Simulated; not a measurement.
# Mixing Gd and Bi in the structure of GdBr3

Level of theory: PBEsol, collinear spin where a start has a moment, scalar-relativistic; plane waves to 420 eV (PAW set soft_2), k-mesh 2×2×2.

End member GdBr3, relaxed:

Space group C2/m (No. 12). a = 7.219 Å, b = 12.481 Å, c = 7.055 Å, α = 90.00°, β = 109.04°, γ = 90.00°
| atom | site | symmetry | x | y | z |
| --- | --- | --- | --- | --- | --- |
| Gd | 4g | 2 | 0.5000 | 0.6666 | 0.0000 |
| Br | 4i | m | 0.2109 | 0.0000 | 0.2433 |
| Br | 8j | 1 | 0.7582 | 0.8185 | 0.2402 |

The end members, relaxed in this structure: Gd: 37.56 Å³ an atom, gap 2.22 eV; Bi: 37.26 Å³ an atom, gap 2.75 eV. The 6 Gd sites of a small cell are then shared in one or more ways, and cell and atoms relax.

Problem. What does mixing cost, and does the volume follow the mean of the end members?

Solution. 

```json
{"sites taken": "1 Gd, 5 Bi", "mixing energy (meV a mixed site)": "-1.7", "volume (Å³ an atom)": "37.54", "volume over the mean of the ends (%)": "0.6", "gap (eV)": "2.12", "gap over the mean of the ends (eV)": "-0.55", "moment (μB)": "7.0"}
{"sites taken": "5 Gd, 1 Bi", "mixing energy (meV a mixed site)": "-3.0", "volume (Å³ an atom)": "37.51", "volume over the mean of the ends (%)": "0.0", "gap (eV)": "2.18", "gap over the mean of the ends (eV)": "-0.13", "moment (μB)": "7.0"}
{"sites taken": "2 Gd, 4 Bi", "mixing energy (meV a mixed site)": "-2.1", "volume (Å³ an atom)": "37.49", "volume over the mean of the ends (%)": "0.3", "gap (eV)": "2.09", "gap over the mean of the ends (eV)": "-0.49", "moment (μB)": "14.0"}
```

Mixing costs or gains less than 10 meV a site, which is within the noise of k mesh and relaxation, so the sign isn't settled. Ideal mixing entropy is worth up to 18 meV a site at 300 K and 60 meV at 1000 K, so the crystal should mix when hot.

One relaxed mixed cell (GdBi5Br18):

```
mixed
1.0
     1.2676   -6.2452    6.6432
     1.2688    6.2480    6.6456
    -9.5858    0.0004    6.6378
Bi Gd Br
5 1 18
Direct
  0.5003 0.8331 0.6668
  0.8336 0.1669 0.0000
  0.1673 0.4997 0.3338
  0.8337 0.4998 0.6667
  0.5006 0.1664 0.3335
  0.1672 0.8331 0.0003
  0.1583 0.1527 0.9359
  0.4931 0.4925 0.2670
  0.8265 0.8255 0.5987
  0.5076 0.5072 0.7338
  0.8475 0.8421 0.0647
  0.1744 0.1739 0.4019
  0.5132 0.1587 0.5781
  0.8439 0.4926 0.9118
  0.1801 0.8244 0.2402
  0.5075 0.1567 0.0886
  0.8413 0.4876 0.4223
  0.1757 0.8207 0.7602
  0.1545 0.5136 0.0886
  0.4905 0.8408 0.4214
  0.8213 0.1739 0.7559
  0.1595 0.5097 0.5790
  0.4868 0.8462 0.9117
  0.8262 0.1793 0.2447
```

Caveats: Gd without a U keeps its half-filled shell, but its 4f levels lie too near the Fermi level; open f or d shells may hold a state above the lowest; a small cell repeats its arrangement periodically, so this isn't a truly random crystal; the end members kept the symmetry of the structure while the mixed cells were free to distort, which can lower these; an end member made by putting another element on the site need not exist, and other phases weren't compared; gaps are taken on the k mesh.

Wall-clock times, where recorded: PBEsol single point (2 runs, 24 atoms), 13 to 47 s each; PBEsol cell relaxation (5 runs, 8 to 24 atoms), 21 s to 3.3 min each. They ran on 8 threads of Intel Xeon Platinum 8259CL (Skylake/Cascade Lake). Launch command: `dft run input.yaml --threads 8 --pin off --max-ram 14336MiB --backend cpu --events-out ev --progress --plain --runs-dir out`. The times give a sense of scale, and aren't a controlled comparison. The hosts were shared with other jobs. The program was a development build.
